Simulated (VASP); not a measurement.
Set up this calculation in VASP 6.6.1, as the native input.

* Task: work function
* Functional: PBEsol
* Potentials or basis: VASP PAW PBE potentials, release 64 (Sr_sv, O)
* Cutoff: 520 eV
* k mesh: 7 × 7 × 1
* Occupations: gaussian, width 0.03 eV
* Spin: no spin polarisation
* Dipole correction: yes
* Further INCAR settings: ALGO = Normal; EDIFF = 1e-06

The structure of SrO lies in POSCAR:

```
SrO                                     
1.0
    3.6292397100      0.0000000000      0.0000000000
    0.0000000000      3.6292397100      0.0000000000
    0.0000000000      0.0000000000     26.8313000000
  Sr              O             
     6     6
Direct
     0.0000000000000000    0.0000000000000000    0.2618607164217601
     0.5000000000000000    0.5000000000000000    0.3563625373899398
     0.0000000000000000    0.0000000000000000    0.4520802313624862
     0.5000000000000000    0.5000000000000000    0.5479197686375136
     0.0000000000000000    0.0000000000000000    0.6436374626100601
     0.5000000000000000    0.5000000000000000    0.7381392835782399
     0.5000000000000000    0.5000000000000000    0.2641371963610858
     0.0000000000000000    0.0000000000000000    0.3552961662998819
     0.5000000000000000    0.5000000000000000    0.4526194986940595
     0.0000000000000000    0.0000000000000000    0.5473805013059407
     0.5000000000000000    0.5000000000000000    0.6447038337001182
     1.0000000000000000    0.0000000000000000    0.7358628036389142
```

The cell was built by a generator and needn't be a form met in nature.

These files were run (other wordings do the same):

INCAR

```
  PREC = Accurate
  ENCUT = 520
  EDIFF = 1E-6
  ISMEAR = 0
  SIGMA = 0.03
  LREAL = False
  LASPH = True
  NELM = 80
  ALGO = Normal
  ISIF = 2
  LWAVE = False
  LCHARG = True
  LDIPOL = True
  IDIPOL = 3
  DIPOL = 0.5 0.5 0.500
  GGA = PS
  LVHAR = True
  LVACPOTAV = True
  KPAR = 4
```

KPOINTS

```
Automatic mesh
0
Gamma
  7 7 1
```

Potentials or basis: VASP PAW PBE potentials, release 64 (Sr_sv, O).

Command:

```sh
$ cat potpaw_PBE.64/Sr_sv/POTCAR potpaw_PBE.64/O/POTCAR > POTCAR
$ mpirun -np 4 vasp_std > vasp.out
```

It gave:

```yaml
Largest_force: 0.007 eV/Å
Band_gap_on_the_k_mesh: 2.60 eV, direct
Ionisation_potential_of_the_upper_face: 3.64 eV
```

Caveat: the PAW data sets were made with another functional, which shifts forces and pressure a little.

It took 3 min on 4 MPI ranks on Intel(R) Xeon(R) Platinum 8488C (Sapphire Rapids), with other jobs on the host, peak memory 0.48 GiB a rank.
